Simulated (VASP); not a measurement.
# Mn (Fm-3m) in VASP: a series of runs, part 2 of 2

VASP 6.6.1. Earlier steps stand in the parts before.

**3. Relaxation of cell and atoms, PBE, collinear spin, typed start**

This run uses another cell than the first one, of 12.53 Å³/atom, 1.167 times its volume.

Contents of INCAR:

```
ALGO = Fast
EDIFF = 1E-7
EDIFFG = -0.04
ENCUT = 600
GGA = PE
IBRION = 2
ISIF = 3
ISMEAR = 0
ISPIN = 2
LASPH = T
LCHARG = F
LMAXMIX = 4
LORBIT = 11
LREAL = F
LWAVE = F
MAGMOM = 1.17
NELM = 150
NSW = 90
PREC = Accurate
SIGMA = 0.1
```

Contents of KPOINTS:

```
k-points
0
Gamma
  9 9 9
```

Contents of POSCAR:

```
Mn
1.0
    1.4096183233      0.8138435184      1.8202812170
   -1.4096183233      0.8138435184      1.8202812170
    0.0000000000     -1.6276870368      1.8202812170
Mn
1
Direct
    0.0000000000      0.0000000000      0.0000000000
```

Potentials or basis: VASP PAW PBE potentials, release 64 (Mn_pv).

Launch:

```
$ cat potpaw_PBE.64/Mn_pv/POTCAR > POTCAR
$ mpirun -np 1 vasp_std > vasp.out
```

OUTCAR:

```text
EDIFF = 1E-7
   EDIFFG = -0.04
   ENCUT = 600
   GGA = PE
   IBRION = 2
   ISIF = 3
   ISMEAR = 0
   ISPIN = 2
   LASPH = T
   LORBIT = 11
   LREAL = F
   NELM = 150
   NSW = 90
   PREC = Accurate

 ion  position               nearest neighbor table
   1  0.000  0.000  0.000-

  LATTYP: Found a trigonal (rhomboedric) cell.
 ALAT       =     2.4418822246
 COS(alpha) =     0.3335253404

  Lattice vectors:

 A1 = (   1.4096183233,   0.8138435184,   1.8202812170)
 A2 = (  -1.4096183233,   0.8138435184,   1.8202812170)
 A3 = (   0.0000000000,  -1.6276870368,   1.8202812170)

Analysis of symmetry for initial positions (statically):
=====================================================================
 Subroutine PRICEL returns:
 Original cell was already a primitive cell.

 Routine SETGRP: Setting up the symmetry group for a
 trigonal (rhombohedral) supercell.

 Subroutine GETGRP returns: Found 12 space group operations
 (whereof 12 operations were pure point group operations)
 out of a pool of 12 trial point group operations.

The static configuration has the point symmetry D_3d.

Analysis of symmetry for dynamics (positions and initial velocities):
=====================================================================
 Subroutine PRICEL returns:
 Original cell was already a primitive cell.

 Routine SETGRP: Setting up the symmetry group for a
 trigonal (rhombohedral) supercell.

 Subroutine GETGRP returns: Found 12 space group operations
 (whereof 12 operations were pure point group operations)
 out of a pool of 12 trial point group operations.

The dynamic configuration has the point symmetry D_3d.

Analysis of structural, dynamic, and magnetic symmetry:
=====================================================================
 Subroutine PRICEL returns:
 Original cell was already a primitive cell.

 Routine SETGRP: Setting up the symmetry group for a
 trigonal (rhombohedral) supercell.

 Subroutine GETGRP returns: Found 12 space group operations
 (whereof 12 operations were pure point group operations)
 out of a pool of 12 trial point group operations.

The overall configuration has the point symmetry D_3d.

 Subroutine INISYM returns: Found 12 space group operations
 (whereof 12 operations are pure point group operations),
 and found     1 'primitive' translations

----------------------------------------------------------------------------------------

                                     Primitive cell

  volume of cell :      12.5295

  direct lattice vectors                    reciprocal lattice vectors
     1.409618323  0.813843518  1.820281217     0.354705945  0.204789573  0.183121888
    -1.409618323  0.813843518  1.820281217    -0.354705945  0.204789573  0.183121888
     0.000000000 -1.627687037  1.820281217     0.000000000 -0.409579146  0.183121888

  length of vectors
     2.441882225  2.441882225  2.441882225     0.448652096  0.448652096  0.448652096

  position of ions in fractional coordinates (direct lattice)
     0.000000000  0.000000000  0.000000000

  ion indices of the primitive-cell ions
   primitive index   ion index
                 1           1

----------------------------------------------------------------------------------------

 KPOINTS: k-points

Automatic generation of k-mesh.
 Grid dimensions read from file:
 generate k-points for:    9    9    9

 Generating k-lattice:

  Cartesian coordinates                     Fractional coordinates (reciprocal lattice)
     0.039411772  0.022754397  0.020346876     0.111111111  0.000000000  0.000000000
    -0.039411772  0.022754397  0.020346876     0.000000000  0.111111111  0.000000000
     0.000000000 -0.045508794  0.020346876     0.000000000  0.000000000  0.111111111

  Length of vectors
     0.049850233  0.049850233  0.049850233

  Shift w.r.t. Gamma in fractional coordinates (k-lattice)
     0.000000000  0.000000000  0.000000000

 Subroutine IBZKPT returns following result:
 ===========================================

 Found     85 irreducible k-points:

 Following reciprocal coordinates:
            Coordinates               Weight
  0.000000  0.000000  0.000000      1.000000
  0.111111 -0.000000 -0.000000      6.000000
  0.222222 -0.000000  0.000000      6.000000
  0.333333 -0.000000 -0.000000      6.000000
  0.444444 -0.000000  0.000000      6.000000
  0.111111  0.111111  0.000000      6.000000
[... 16 lines left out ...]
 -0.333333  0.333333  0.000000      6.000000
  0.444444  0.444444 -0.000000      6.000000
 [... further k-points ...]
   k-points           NKPTS =     85   k-points in BZ     NKDIM =     85   number of bands    NBANDS=     11
   number of dos      NEDOS =    301   number of ions     NIONS =      1
   total plane-waves  NPLWV =   8000
   dimension x,y,z NGX =    20 NGY =   20 NGZ =   20
   dimension x,y,z NGXF=    40 NGYF=   40 NGZF=   40
   ions per type =               1
   NGX,Y,Z   is equivalent  to a cutoff of  13.62, 13.62, 13.62 a.u.
   NGXF,Y,Z  is equivalent  to a cutoff of  27.23, 27.23, 27.23 a.u.
 SYSTEM =  unknown system
   PREC   = accura    normal or accurate (medium, high low for compatibility)
   ISTART =      0    job   : 0-new  1-cont  2-samecut
   ICHARG =      2    charge: 1-file 2-atom 10-const
   ISPIN  =      2    spin polarized calculation?
   LNONCOLLINEAR =      F non collinear calculations
   LSORBIT =      F    spin-orbit coupling
   LASPH  =      T    aspherical Exc in radial PAW
   ENCUT  =  600.0 eV  44.10 Ry    6.64 a.u.   4.88  4.88  4.88*2*pi/ulx,y,z
   NELM   =    150;   NELMIN=  2; NELMDL= -5     # of ELM steps
   EDIFF  = 0.1E-06   stopping-criterion for ELM
   LREAL  =      F    real-space projection
   EDIFFG = -.4E-01   stopping-criterion for IOM
   NSW    =     90    number of steps for IOM
   IBRION =      2    ionic relax: 0-MD 1-quasi-New 2-CG
   NFREE  =      1    steps in history (QN), initial steepest desc. (CG)
   ISIF   =      3    stress and relaxation
   ISYM   =      2    0-nonsym 1-usesym 2-fastsym
   POTIM  = 0.5000    time-step for ionic-motion
   TEBEG  =    0.0;   TEEND  =   0.0 temperature during run
   PSTRESS=    0.0 pullay stress
   NELECT =      13.0000    total number of electrons
   NUPDOWN=      -1.0000    fix difference up-down
   EMIN   =  10.00;   EMAX   =-10.00  energy-range for DOS
   EFERMI =   0.00;   METHOD = LEGACY
   ISMEAR =     0;   SIGMA  =   0.10  broadening in eV -4-tet -1-fermi 0-gaus
   EFERMI_NEDOS =   21; number of points for ismear=-14 and -15
   IALGO  =     68    algorithm
   IMIX   =      4    mixing-type and parameters
     AMIX     =   0.40;   BMIX     =  1.00
     AMIX_MAG =   1.60;   BMIX_MAG =  1.00
  volume/ion in A,a.u.               =      12.53        84.55
  Fermi-wavevector in a.u.,A,eV,Ry     =   1.657341  3.131920 37.372202  2.746779
  Thomas-Fermi vector in A             =   2.745111
   LORBIT       =     11    0 simple, 1 ext, 2 COOP (PROOUT), +10 PAW based schemes
   GGA     = PE    functional components
   LHFCALC =     F    Hartree Fock is set to
   AEXX    =    0.0000 exact exchange contribution
   IVDW    =     0    specifies the selected vdW correction
   LEPSILON=     F    determine dielectric tensor
   LRPA    =     F    only Hartree local field effects (RPA)
 conjugate gradient relaxation of ions
 spin polarized calculation
 RMM-DIIS sequential band-by-band and
 Gauss-broadening in eV      SIGMA  =   0.10
  energy-cutoff  :      600.00
  volume of cell :       12.53
 maximum number of plane-waves:       433
   NGX =  9   NGY =  9   NGZ =  9

--------------------------------------- Ionic step        1  -------------------------------------------

 number of electron      13.0000017 magnetization       1.1065132

 Free energy of the ion-electron system (eV)
  ---------------------------------------------------
  ext. energy  EPLUGINS =         0.00000000
  ---------------------------------------------------
  free energy    TOTEN  =        -8.54381375 eV

  energy without entropy =       -8.53515673  energy(sigma->0) =       -8.53948524

 E-fermi :   8.6081     XC(G=0): -13.0666

 val. band max:        8.6032123157   @ k =  -0.2222  -0.4444   0.1111
 cond. band min:       8.6214066156   @ k =   0.1111  -0.0000  -0.0000
 fundamental gap:      0.0181942998
 Fermi energy:         8.6081332787

 spin component 1

 k-point     1 :       0.0000    0.0000    0.0000
  band No.  band energies     occupation
      1     -39.7155      1.00000
      2     -39.7155      1.00000
      3     -39.5489      1.00000
      4       0.8116      1.00000
      5       6.3523      1.00000
      6       6.3523      1.00000
      7       8.4770      0.96817
      8       8.6531      0.26222
      9       8.6531      0.26222
     10      27.8777      0.00000
     11      30.9266      0.00000
[... 951 lines left out ...]
 number of electron      12.9999995 magnetization      -0.0000000

 number of electron      12.9999995 magnetization       0.0000000

 Free energy of the ion-electron system (eV)
  ---------------------------------------------------
  ext. energy  EPLUGINS =         0.00000000
  ---------------------------------------------------
  free energy    TOTEN  =        -8.91020711 eV

  energy without entropy =       -8.90250239  energy(sigma->0) =       -8.90635475

 E-fermi :  10.5671     XC(G=0): -14.0257

 val. band max:       10.4853967705   @ k =  -0.2222   0.2222   0.2222
 cond. band min:      10.6276911231   @ k =  -0.3333  -0.3333   0.1111
 fundamental gap:      0.1422943527
 Fermi energy:        10.5670664403

 spin component 1

 k-point     1 :       0.0000    0.0000    0.0000
  band No.  band energies     occupation
      1     -37.1085      1.00000
      2     -37.1085      1.00000
      3     -37.1082      1.00000
      4       2.2042      1.00000
      5       9.3888      1.00000
      6       9.3903      1.00000
      7       9.3903      1.00000
      8      11.0819      0.00000
      9      11.0819      0.00000
     10      31.9237      0.00000
     11      37.7355      0.00000
[... 690 lines left out ...]
  FREE ENERGIE OF THE ION-ELECTRON SYSTEM (eV)
  ---------------------------------------------------
  free  energy   TOTEN  =        -8.9102071064 eV

  energy  without entropy=       -8.9025023873  energy(sigma->0) =       -8.90635475

 reached required accuracy - stopping structural energy minimisation

 total charge

# of ion       s       p       d       tot
------------------------------------------
    1        0.425   6.402   5.159  11.987

 magnetization (x)

# of ion       s       p       d       tot
------------------------------------------
    1        0.000  -0.000   0.000  -0.000
```

OSZICAR:

```text
N       E                     dE             d eps       ncg     rms          rms(c)
DAV:   1     0.864487433881E+02    0.86449E+02   -0.86634E+03  3756   0.162E+03
DAV:   2    -0.856253319578E+01   -0.95011E+02   -0.91642E+02  3770   0.344E+02
[... 115 lines left out ...]
RMM:   4    -0.891020698405E+01    0.40576E-04   -0.13120E-04  3742   0.137E-01    0.120E-02
RMM:   5    -0.891020575790E+01    0.12261E-05   -0.30754E-05  3948   0.674E-02    0.678E-03
RMM:   6    -0.891020687533E+01   -0.11174E-05   -0.90233E-06  3966   0.384E-02    0.452E-03
RMM:   7    -0.891020698456E+01   -0.10923E-06   -0.28454E-06  3864   0.218E-02    0.143E-03
RMM:   8    -0.891020709135E+01   -0.10679E-06   -0.88871E-07  3140   0.102E-02    0.116E-03
RMM:   9    -0.891020710641E+01   -0.15066E-07   -0.12207E-07  2355   0.440E-03
   9 F= -.89102071E+01 E0= -.89063547E+01  d E =-.118638E-03  mag=     0.0000
```

CONTCAR:

```text
Mn
   1.00000000000000
     1.2379165756935155    0.7147114682034212    2.0218161277304758
    -1.2379165756935155    0.7147114682034212    2.0218161277304758
     0.0000000000000000   -1.4294229364068425    2.0218161277304758
  Mn
     1
Direct
     0.0000000000000000    0.0000000000000000    0.0000000000000000

  0.00000000E+00  0.00000000E+00  0.00000000E+00
```

It took 2 min on 1 thread of Intel Xeon Platinum 8488C (Sapphire Rapids), shared host; peak memory 0.15 GiB.

Results:

```yaml
Free_energy: -8.9102 eV
Relaxed_volume: 10.73 Å³/atom
Relaxed_cell: a = 2.476 Å, b = 2.476 Å, c = 2.476 Å, α = 59.99°, β = 59.99°, γ = 59.99°
Space_group_after_relaxing_to_0.05_Å: Fm-3m (No. 225)
Energy_gained_by_relaxing: 366.4 meV/atom
Ionic_steps: 9
Pressure_after_relaxing: 0.1 GPa
Band_gap_on_the_k_mesh: none (metal or under the smearing width)
Net_moment: 0.00 μB per cell
Valence_electrons_inside_the_program's_atomic_spheres: Mn 11.99
```

The path:
| step | energy change (eV) | largest force (eV/Å) | pressure (GPa) | volume (Å³) |
| --- | --- | --- | --- | --- |
| 1 | 0.0000 | 0.0000 | -17.50 | 12.53 |
| 2 | -0.2589 | 0.0000 | 20.56 | 10.14 |
| 3 | -0.2626 | 0.0000 | 13.95 | 10.36 |
| 4 | -0.3374 | 0.0000 | 6.70 | 10.54 |
| 5 | -0.3618 | 0.0000 | 6.36 | 10.50 |
| 6 | -0.3563 | 0.0000 | -8.09 | 11.07 |
| 7 | -0.3663 | 0.0000 | 0.20 | 10.73 |
| 8 | -0.3663 | 0.0000 | 0.32 | 10.72 |
| 9 | -0.3664 | 0.0000 | 0.05 | 10.73 |

Final structure:
```xyz
1
Lattice="1.2379 0.7147 2.0218 -1.2379 0.7147 2.0218 0.0000 -1.4294 2.0218" Properties=species:S:1:pos:R:3 pbc="T T T"
Mn    0.0000    0.0000    0.0000
```
